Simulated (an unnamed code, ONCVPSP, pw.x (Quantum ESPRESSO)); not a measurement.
## From atom to crystal: ONCV potential for Rh (Z = 45)

| Quantity | Value |
| --- | --- |
| Element | rhodium (Rh) |
| Generator | ONCVPSP 4.0.1 |
| Type | optimised norm-conserving Vanderbilt (ONCV) |
| Functional | PBEsol |
| Relativity | scalar-relativistic |
| Frozen core | [Ar] 3d10 |
| Valence charge | 17 |
| Reference configuration | 4s2 4p6 4d7 (charge +2) |
| Partial waves | 4s: rc 1.70 bohr, ncon 4, nbas 7, qcut 7.2 1/bohr, 2 projectors, debl 3.3 Ha; 4p: rc 1.75 bohr, ncon 4, nbas 7, qcut 6.7 1/bohr, 2 projectors, debl 4 Ha; 4d: rc 1.75 bohr, ncon 3, nbas 8, qcut 8.4 1/bohr, 1 projector |
| Local potential | polynomial inside 1.30 bohr (lpopt 3, dvloc0 3 Ha) |
| Core correction | Teter function, fcfact 4.25, rcfact 1.7 |

In the s channel the program set the typed energies aside and used -3.799, 0.050 Ha.

Crystal test: fcc Rh in pw.x 7.5, no spin, 15³ k-points, Fermi–Dirac smearing 0.01 Ry, cutoffs 70/280 Ry. The reference is all-electron LAPW (unnamed code) with the same functional, mesh and smearing; V0 and B0 come from Birch–Murnaghan fits to the pressures at five volumes. Errors are pseudo minus all-electron; Δ is the rms difference of the E(V) curves that follow from these fits, minima aligned, over ±6 % about the mean V0. Mesh and smearing are coarse, so the numbers serve the comparison and aren't converged zero-temperature values; the lattice is a test structure that the element need not adopt.

| V (Å³/atom) | P all-electron (GPa) | P pseudo (GPa) |
| --- | --- | --- |
| 12.909 | 15.61 | 17.04 |
| 13.248 | 6.61 | 7.86 |
| 13.588 | -1.10 | -0.03 |
| 13.928 | -7.71 | -6.76 |
| 14.267 | -13.36 | -12.53 |

All-electron: a0 = 3.783 Å (V0 = 13.54 Å³/atom), B0 = 290.8 GPa.

Pseudopotential: mean pressure error (GPa): +1.11; a0 (Å): 3.788; a0 error (%): +0.12; B0 error (%): +0.1; Δ (meV/atom): 3.3.

**Question.** At the middle volume, how do free energy and pressure move when the wave cutoff is lowered (ecutrho kept at four times it)?

**Answer.**

| cutoff (Ry) | shift of F (meV/atom) | shift of P (GPa) |
| --- | --- | --- |
| 32 | +5379.1 | -251.72 |
| 42 | +776.6 | -56.08 |
| 56 | +21.6 | -2.89 |

The run at the middle volume (120 k-points, 9 iterations) took about 24 s on one core of a shared host (Intel(R) Xeon(R) Platinum 8488C, 96 threads, 744 GiB, load 51).
